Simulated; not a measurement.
A trial form of BeTe₃

Method: DFT PBE, scalar-relativistic, plane waves, PAW. Cutoff 420 eV, Gaussian smearing, Γ-centred meshes. Cell and atoms relax first on a coarse mesh and then on a finer one. In between, the cell is made exact in the group found at 0.06 Å. In metals the finer mesh still leaves noise of several meV/atom or more. The steps can't lower the symmetry of their start. No spin polarisation.

The cell of BeTe₃ is invented: random cell by space group and Wyckoff sites (P6/mmm, No. 191). The dimensions are guesses.

```xyz
4
Lattice="5.9138 0.0000 0.0000 -2.9569 5.1215 0.0000 0.0000 0.0000 3.6042" Properties=species:S:1:pos:R:3 pbc="T T T"
Be    0.0000    0.0000    1.8021
Te    0.0000    3.4143    1.8021
Te    2.9569    1.7072    1.8021
Te    0.0000    0.0000    0.0000
```

Energies over the elements count from the elements' standard structures at the same level, with no fitted energy shifts.

Question: Describe the relaxed structure.

Answer: The symmetry stays P6/mmm (No. 191). The volume per atom grows by 5.3 %, from 27.3 to 28.7 Å³. The shortest distance goes from 1.80 Å (Be–Te) to 2.34 Å (Be–Te). The ratio c/a of the conventional cell changes by a factor of 1.44. The energy falls by about 0.86 eV/atom (the start's value is from the coarse mesh). Conventional cell: a = 5.321 Å, c = 4.686 Å. Around Be lie 2 Te at 2.34 Å and 6 Te at 3.07 Å; Te on a site of symmetry -6m2 has 3 Be at 3.07 Å and 3 Te at 3.07 Å; Te on a site of symmetry 6/mmm has 2 Be at 2.34 Å.

```
Be Te
1.0
     5.32117    0.00000    0.00000
    -2.66059    4.60827    0.00000
     0.00000    0.00000    4.68556
Be Te
1 3
Direct
  0.00000 0.00000 0.50000
  0.33333 0.66667 0.50000
  0.66667 0.33333 0.50000
  0.00000 0.00000 0.00000
```

Question: Give its energy and gap.

Answer: The formation energy is +0.50 eV/atom and the gap on the 12×12×10 mesh of the 4-atom cell is 0 eV (a metal).

A positive value: parting into the elements would lower its energy.

The last run used Gaussian smearing of 0.10 eV. Weakly bound directions are ill-defined at this level, which has no dispersion term. These runs have no spin–orbit coupling, which can matter for Te. The reference form of Te is held partly by dispersion forces, which this level lacks. A structure relaxed within its symmetry needn't be a true minimum. Another cell of BeTe3 relaxed alike, in P-6m2, lies 0.31 eV/atom lower, so this cell isn't the stable form at this level.

Wall times with 4 atoms in the input, where recorded: PBE single point, 2.1 s; PBE cell relaxation (4 runs), 10 s to 2 min each. They ran on one thread of Arm Neoverse V2. Launch command: `dft run input.yaml --threads 1 --pin off --max-ram 2560MiB --backend cpu --events-out ev --progress --plain --runs-dir out`. The times give a sense of scale, and aren't a controlled comparison. The hosts were shared, so the times are rough. The program was a development build.
